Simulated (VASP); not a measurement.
# KCl: supercell bands unfolded

KCl, Fm-3m (no. 225), 16 atoms in the cell. PBE, bands of a supercell unfolded onto the primitive cell; PAW potentials K_sv, Cl (PBE set).

## Input

INCAR.step1:
```
ALGO = Normal ; EDIFF = 1E-6
ENCUT = 450 ; GGA = PE
ISMEAR = 0 ; KPAR = 2
LASPH = True ; LCHARG = False
LREAL = False ; LWAVE = False
NBANDS = 15 ; NELM = 120
PREC = Accurate ; SIGMA = 0.02
```

INCAR.step2, as INCAR.step1 but for:
```
- KPAR = 2
- LREAL = False
- LWAVE = False
- NBANDS = 15
+ LREAL = Auto
+ LWAVE = True
+ NBANDS = 78
+ NCORE = 4
```

INCAR.step3, as INCAR.step2 but for:
```
- LWAVE = True
- NCORE = 4
- NELM = 120
+ ISTART = 1
+ LKPROJ = True
+ LWAVE = False
+ NELM = 3
+ NPAR = 1
```

KPOINTS.step1:
```
k-points
0
Gamma
  4 4 4
```

KPOINTS.step2:
```
k-points
0
Gamma
  2 2 2
```

POSCAR.prim:
```
KCl
1.0
    0.0000000000      3.1464700000      3.1464700000
    3.1464700000      0.0000000000      3.1464700000
    3.1464700000      3.1464700000      0.0000000000
K Cl
1 1
Direct
    0.0000000000      0.0000000000      0.0000000000
    0.5000000000      0.5000000000      0.5000000000
```

POSCAR.step1:
```
KCl
1.0
    0.0000000000      3.1464700000      3.1464700000
    3.1464700000      0.0000000000      3.1464700000
    3.1464700000      3.1464700000      0.0000000000
K Cl
1 1
Direct
    0.0000000000      0.0000000000      0.0000000000
    0.5000000000      0.5000000000      0.5000000000
```

POSCAR.step2:
```
KCl
1.0
    0.0000000000      6.2929400000      6.2929400000
    6.2929400000      0.0000000000      6.2929400000
    6.2929400000      6.2929400000      0.0000000000
K Cl
8 8
Direct
    0.0000000000      0.0000000000      0.0000000000
    0.0000000000      0.0000000000      0.5000000000
    0.0000000000      0.5000000000      0.0000000000
    0.0000000000      0.5000000000      0.5000000000
    0.5000000000      0.0000000000      0.0000000000
    0.5000000000      0.0000000000      0.5000000000
    0.5000000000      0.5000000000      0.0000000000
    0.5000000000      0.5000000000      0.5000000000
    0.2500000000      0.2500000000      0.2500000000
    0.2500000000      0.2500000000      0.7500000000
    0.2500000000      0.7500000000      0.2500000000
    0.2500000000      0.7500000000      0.7500000000
    0.7500000000      0.2500000000      0.2500000000
    0.7500000000      0.2500000000      0.7500000000
    0.7500000000      0.7500000000      0.2500000000
    0.7500000000      0.7500000000      0.7500000000
```

Commands (each step's output is kept before the next begins):
```
cat potpaw_PBE.64/K_sv/POTCAR potpaw_PBE.64/Cl/POTCAR > POTCAR
cp INCAR.step1 INCAR
cp KPOINTS.step1 KPOINTS
cp POSCAR.step1 POSCAR
mpirun -np 4 vasp_std > vasp.out
rm WAVECAR CHG
cp INCAR.step2 INCAR
cp KPOINTS.step2 KPOINTS
cp POSCAR.step2 POSCAR
mpirun -np 4 vasp_std > vasp.out
cp INCAR.step3 INCAR
mpirun -np 1 vasp_std > vasp.out
```

## Result

- Gap after unfolding (eV): 5.19
- Smallest direct gap after unfolding (eV): 5.19
- Mean change of the direct gaps against the primitive cell (eV): 0.000

Levels next to the gap by k point of the primitive cell, with the weight of each level there (of the pseudo-orbitals, which aren't normalised, so it needn't be 1 for a state of one k point):

| k point | Highest filled (eV) | Weight | Lowest empty (eV) | Weight | Gap there in the primitive cell (eV) |
|---|---|---|---|---|---|
| (0, 0, 0) | -1.84 | 1.04 | 3.34 | 1.31 | 5.19 |
| (0.25, 0, 0) | -2.01 | 1.04 | 4.60 | 1.23 | 6.61 |
| (-0.5, -0.5, 0) | -2.06 | 1.03 | 4.69 | 0.96 | 6.76 |
| (0.25, 0.25, 0) | -1.97 | 1.03 | 4.80 | 1.25 | 6.77 |
| (0.25, -0.5, 0) | -2.12 | 1.03 | 5.55 | 0.97 |  |
| (-0.5, 0, 0) | -2.17 | 1.04 | 5.75 | 1.00 | 7.92 |
| (-0.25, 0.25, 0) | -2.15 | 1.04 | 5.79 | 1.12 | 7.94 |
| (-0.25, 0.25, -0.5) | -2.31 | 1.02 | 6.20 | 0.96 |  |

VASP 6.6.1 took 68 s on 4 cores (Intel Xeon 6975P-C (Granite Rapids)), a shared host.
